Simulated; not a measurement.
**(Y,La)N: orderings on the wurtzite lattice**

Small ordered supercells, each relaxed with r2SCAN in a plane-wave code; x is the share of La. They stand for particular orderings, not for the random alloy. Computed values alone, no measurements; non-magnetic cells, some hypothetical.

- LaY3N4 (Pm, 8 atoms, coordination lost): space group Pm (No. 6), monoclinic; conventional cell a = 5.124 Å, b = 4.036 Å, c = 7.087 Å, β = 90.0°, 18.32 Å³ an atom. Y has 5 N at 2.32–2.78 Å; Y has 5 N at 2.26–2.73 Å; La has 5 N at 2.41–2.62 Å; N has 4 Y at 2.30–2.78 Å and 1 La at 2.46 Å; N has 3 Y at 2.26–2.78 Å and 2 La at 2.41 Å; N has 5 Y at 2.32–2.73 Å; N has 3 Y at 2.37–2.41 Å and 2 La at 2.51–2.62 Å.
- LaYN2 (P3m1, 4 atoms): space group P3m1 (No. 156), trigonal; conventional cell a = 4.052 Å, c = 5.543 Å, 19.70 Å³ an atom. Y has 4 N at 2.25–2.36 Å; La has 4 N at 2.38–2.55 Å; N has 1 Y at 2.25 Å and 3 La at 2.38 Å; N has 3 Y at 2.36 Å and 1 La at 2.55 Å.
- LaYN2 (Pmc2_1, 8 atoms): it is orthorhombic, Pmc2_1 (No. 26); a = 4.057 Å, b = 7.187 Å, c = 5.347 Å in the conventional setting, 19.49 Å³ an atom. Around Y lie 4 N at 2.27–2.34 Å; around La lie 5 N at 2.41–2.84 Å; around N lie 2 Y at 2.27–2.32 Å and 2 La at 2.41 Å; around N lie 2 Y at 2.34 Å and 3 La at 2.51–2.84 Å.
- La3YN4 (Pm, 8 atoms): the symmetry is Pm (No. 6, monoclinic); conventional cell a = 5.691 Å, b = 4.086 Å, c = 7.143 Å, β = 90.0°, 20.76 Å³ an atom. Around Y lie 4 N at 2.27–2.35 Å; around La lie 4 N at 2.44–2.51 Å; around La lie 4 N at 2.41–2.51 Å; around La lie 4 N at 2.40–2.51 Å; around N lie 1 Y at 2.27 Å and 3 La at 2.40–2.41 Å; around N lie 4 La at 2.42–2.45 Å; around N lie 2 Y at 2.35 Å and 2 La at 2.51 Å; around N lie 1 Y at 2.31 Å and 3 La at 2.44–2.51 Å.

d is direct, i indirect.

| cell | x | volume (Å³/atom) | gap, PBE (eV) | gap, r2SCAN (eV) | gap, HSE06 (eV) |
| --- | --- | --- | --- | --- | --- |
| LaY3N4 (Pm, 8 atoms, coordination lost) | 0.250 | 18.32 | 1.29 i (Γ → Γ–Z (0.67)) | 1.58 i (Γ → Γ–Z (0.66)) | 2.21 i (Γ → Γ–Z (0.66)) |
| LaYN2 (P3m1, 4 atoms) | 0.500 | 19.70 | 1.81 i (H → Γ) | 2.16 i (H → Γ) | 2.81 i (H → Γ) |
| LaYN2 (Pmc2_1, 8 atoms) | 0.500 | 19.49 | 1.58 i (S → Γ) | 1.92 i (S → Γ) | 2.59 i (S → Γ–X (0.50)) |
| La3YN4 (Pm, 8 atoms) | 0.750 | 20.76 | 1.41 i (D → Γ) | 1.76 i (D → Γ) | 2.42 i (D → Γ) |

Question: Which of the orderings at x = 0.500 has the lowest r2SCAN energy?

Answer: LaYN2 (Pmc2_1, 8 atoms); above it LaYN2 (P3m1, 4 atoms) by 22 meV an atom.

The runs are scalar-relativistic, without spin-orbit coupling.

Where an edge lies off the special points, it is a point of the mesh or the k point where a search put PBE's edge or least direct gap, reused for the other functionals, whose own edges may lie a little apart.

The meshes of the hybrids are coarse, so their gaps aren't converged to the digits shown.

Wall time of the runs with 4 to 8 atoms in the input: PBE band structure (4 runs), 3.9 to 21 s each; r2SCAN single point (4 runs), 8.7 to 27 s each; PBE relaxation (4 runs), 12 s to 1.9 min each; r2SCAN relaxation (4 runs), 14 s to 2.1 min each; HSE06 single point (4 runs), 66 s to 3 min each. They ran on 2 to 4 threads of various AMD EPYC and Arm Neoverse processors. Launch command of the longest: `dft run input.yaml --threads 4 --pin off --max-ram 6451MiB --backend cpu --events-out ev --progress --plain --runs-dir out`. This isn't a like-for-like benchmark. The hosts were shared with other jobs. The program was a development build.
